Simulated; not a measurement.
# IrO2 at a changed volume: Quadrupolar parameters

The cell is a COD entry, relaxed with PBE at fixed cell and then changed (volume scaled by 0.96, ions relaxed).

Space group P4_2/mnm (No. 136); a = 4.4382, c = 3.1035 Å.

| site | Wyckoff | site symmetry | x | y | z |
| --- | --- | --- | --- | --- | --- |
| Ir | 2a | m.mm | 0.0000 | 0.0000 | 0.0000 |
| O | 4f | m.2m | 0.3077 | 0.3077 | 0.0000 |

One atom of each set is listed.

Method: Kohn–Sham DFT, PBE, plane waves and PAW, scalar-relativistic, collinear spin, 420 eV cutoff, Γ-centred 10×10×15 k-points, Fermi–Dirac smearing 0.05 eV. Start moments as typed (μB): 1 on each Ir, none on the rest.

C_Q = eQV_zz/h, which is 24.18 MHz for Q = 1 b and V_zz = 10²¹ V/m²; η = (V_xx − V_yy)/V_zz.

¹⁹¹Ir: I = 3/2, Q = 816.0 mb; 17O: I = 5/2, Q = -25.58 mb. Quadrupole moments are those of Pyykkö's year-2017 table.

**Question.** What field gradients does the calculation give at each kind of site?

**Answer.** 

| site | atoms | first shell | V_zz (10²¹ V/m²) | η | C_Q (MHz) |
| --- | --- | --- | --- | --- | --- |
| Ir | 2 | 6 O at 1.93–1.97 Å | -13.59 | 0.75 | -268 |
| O | 4 | 3 Ir at 1.93–1.97 Å | -9.29 | 0.20 | 5.74 |

At O V_zz stands upright on the plane through its three neighbours (within 1°).

With no gap above 0.1 eV, as in a metal, the gradients can converge slowly in k. Spin–orbit coupling is left out, which by the program's warning shifts gradients at and beside heavy atoms such as Ir by some per cent, and by up to a factor of two. Semilocal functionals can leave a metal where correlation in the d or f shell opens a gap in the real compound, and that would change the values at and beside Ir. At this changed cell the PBE pressure is 21 GPa. The start moments die out, and the run ends without spin.

The relaxation (2 steps) took 43 s of wall time (42 s of CPU time) and 0.94 GiB at its peak, on 1 thread of Intel Xeon 6975P-C (Granite Rapids) (x86_64; 16 cores open to the job, memory cap 3.0 GiB, no GPU), a shared host with a load of 0.1 a core.
